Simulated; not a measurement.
Method: DFT PBE, scalar-relativistic, plane waves, PAW. All cells share a 420 eV cutoff and Γ-centred k meshes spaced at most about 0.3 Å⁻¹ (about 0.25 or finer for metals, 2π included). No spin polarisation in the final relaxations.

Temperature and zero-point effects are left out. All come from trial cells, and lower structures may exist.

Question: These unrelaxed guesses for CaGeN are each relaxed within their symmetry. Order them by the energy at which they end, lowest first.
A.

```
Ca Ge N
1.0
     4.17020    0.00000    0.00000
    -2.08510    3.61150    0.00000
     0.00000    0.00000    7.47385
Ca Ge N
2 2 2
Direct
  0.00000 0.00000 0.00000
  0.00000 0.00000 0.50000
  0.33333 0.66667 0.25000
  0.66667 0.33333 0.75000
  0.33333 0.66667 0.75000
  0.66667 0.33333 0.25000
```

B.

```
Ca Ge N
1.0
     4.44274    0.00000    0.00000
    -2.22137    3.84752    0.00000
     0.00000    0.00000    4.18502
Ca Ge N
1 1 1
Direct
  0.00000 0.00000 0.50000
  0.66667 0.33333 0.00000
  0.66667 0.33333 0.50000
```

C.

```
Ca Ge N
1.0
     3.77077    0.00000    0.00000
     0.00000    3.77077    0.00000
     0.00000    0.00000    6.53120
Ca Ge N
2 2 2
Cartesian
  1.8854 0.0000 4.2479
  0.0000 1.8854 2.2833
  0.0000 0.0000 0.0000
  1.8854 1.8854 0.0000
  1.8854 0.0000 1.5025
  0.0000 1.8854 5.0287
```

Answer: B (ends in P-6m2, 0 meV/atom), C (ends in P4/nmm, 164 meV/atom), A (ends in P6_3/mmc, 196 meV/atom).

In P-6m2 an odd number of electrons in the primitive cell allows no gap without spin; a larger cell or a magnetic state could open one. Cells relaxed within their symmetry can be saddle points. Some candidate types were left out of the draw beforehand, so a known form may be missing.

Timing: 3 of the runs behind this (PBE cell relaxation; inputs of 3 to 6 atoms) needed 76 to 88 s of wall time each, on one thread of AMD EPYC 7R43 (Zen 3). Launch command: `dft run input.yaml --threads 1 --pin off --max-ram 2560MiB --backend cpu --events-out ev --progress --plain --runs-dir out`. The hosts were shared, and the program was a development build.
